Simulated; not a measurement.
A C vacancy in 4H-SiC, 191 atoms, charge −2 (h site)

All numbers come from an electronic-structure code (PAW, plane waves, no spin–orbit coupling) at the single k point (¼, ¼, ¼) without its symmetry partners. The atoms were relaxed with PBEsol in a fixed cell; other functionals are single points on those atoms unless said otherwise. The valence top and gap of the host come from its small cell on a dense mesh, with the band extrema sought between the mesh points, lined up by the mean potential, PBEsol gap 2.12 eV, HSE06 gap 3.14 eV, r²SCAN gap 2.60 eV. The charge correction uses an assumed dielectric constant of 9.7.

Cell: a = 12.312 Å, b = 15.994 Å, c = 10.076 Å, α = 90.00°, β = 90.00°, γ = 90.00°.

Nearest atoms after relaxation, from the placed atom (for vacancies from the middle of the vacant sites): Si at 1.29 Å, Si at 1.83 Å, Si at 1.84 Å, Si at 1.86 Å, C at 2.98 Å, C at 2.99 Å, C at 2.99 Å, C at 2.99 Å.

Chemical potentials μ are those of reference phases of the elements at zero temperature by the same functional (the usual solids, diamond for C, grey Sn, and the molecules H2, N2, O2, F2, Cl2, Br2 and S8).

```
functional  E(defect) − E(host) − Σ nμ + q·E_VBM (eV)  monopole (eV)  alignment (eV)  formation energy at E_F = VBM (eV)  moment (μB)             wall time, shared host
    PBEsol                                       7.95           0.63           -0.03                                8.55  0 (no spin)  25 s on NVIDIA GB300 (relaxation)
```

Task: Estimate the formation energy and moment that HSE06 gives on these atoms.

Result: 10.52 eV at E_F = VBM (9.88 eV before the monopole term 0.63 eV and the alignment 0.01 eV), moment 0 (no spin). r²SCAN gives 9.78 eV.

HSE06 one-electron levels near the gap (the ten most localised at most), from the host's valence top, not corrected for the charge's images:

| level (eV) | spin | filling | atoms sharing it | element of the atom with most weight |
| --- | --- | --- | --- | --- |
| -0.27 | both | 2.00 | 79.0 | spread |
| -0.18 | both | 2.00 | 115.5 | spread |
| 1.71 | both | 2.00 | 11.8 | Si |
| 1.75 | both | 2.00 | 12.4 | Si |
| 3.43 | both | 0.00 | 149.3 | spread |

r²SCAN one-electron levels near the gap (the ten most localised at most), from the host's valence top, not corrected for the charge's images:

| level (eV) | spin | filling | atoms sharing it | element of the atom with most weight |
| --- | --- | --- | --- | --- |
| -0.26 | both | 2.00 | 80.8 | spread |
| -0.18 | both | 2.00 | 109.4 | spread |
| 1.57 | both | 2.00 | 12.0 | Si |
| 1.63 | both | 2.00 | 12.5 | Si |
| 2.89 | both | 0.00 | 145.7 | spread |

All elements are taken at their own reference at once; growth conditions shift these energies, within the limits that competing phases set.

One k point and a cell of this size can leave errors of several tenths of an eV in such numbers.
